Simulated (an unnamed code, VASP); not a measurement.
**One calculation of CdTe, two programs**

```
Cd Te
1.0
     3.03800    0.00000    0.00000
     0.00000    3.03800    0.00000
     0.00000    0.00000   31.57000
Cd Te
1 1
Direct
  0.00000 0.00000 0.23838
  0.50000 0.50000 0.33178
```

The cell was built by a generator and needn't be a form met in nature.

Alike in both runs: task single point; functional PBE; dispersion D3(BJ); k mesh 18 × 18 × 1; occupations gaussian, width 0.1 eV; no spin polarisation.

|  | VASP | unnamed code |
| --- | --- | --- |
| version | VASP 6.6.1 | unnamed code |
| potentials or method | VASP PAW PBE potentials, release 64 (Cd, Te) | scalar-relativistic, plane waves, PAW |
| plane-wave cutoff (eV) | 520 | 420 |
| valence electrons in the cell | 18 | 36 |

```tsv
	VASP	unnamed code	unnamed code less VASP
gap on the k mesh at the Fermi level (eV)	none	none	-
rms of the force components (eV/Å)	0.004	0.001	-0.0034
dispersion energy (meV/atom)	-278.3	-278.3	+0.06
```

Atom by atom the forces differ by 0.003 eV/Å (rms over components). A gap of «none» marks a metal or a gap that the smearing closes. The two sets of potentials don't hold the same shells in valence.

Spin-orbit coupling is left out, which matters for the levels of Te.

Cost of the runs:

- unnamed code: 92 s of wall time on 1 thread of an Intel Xeon Platinum 8488C (Sapphire Rapids), started by `dft run input.yaml --threads 1 --pin off --max-ram 2048MiB --backend cpu --events-out ev --progress --plain --runs-dir out`.

Each run was timed once on a shared host, so it is rough. A run may also have computed things that aren't shown. The unnamed code was a development build. These times show the scale of the cost.
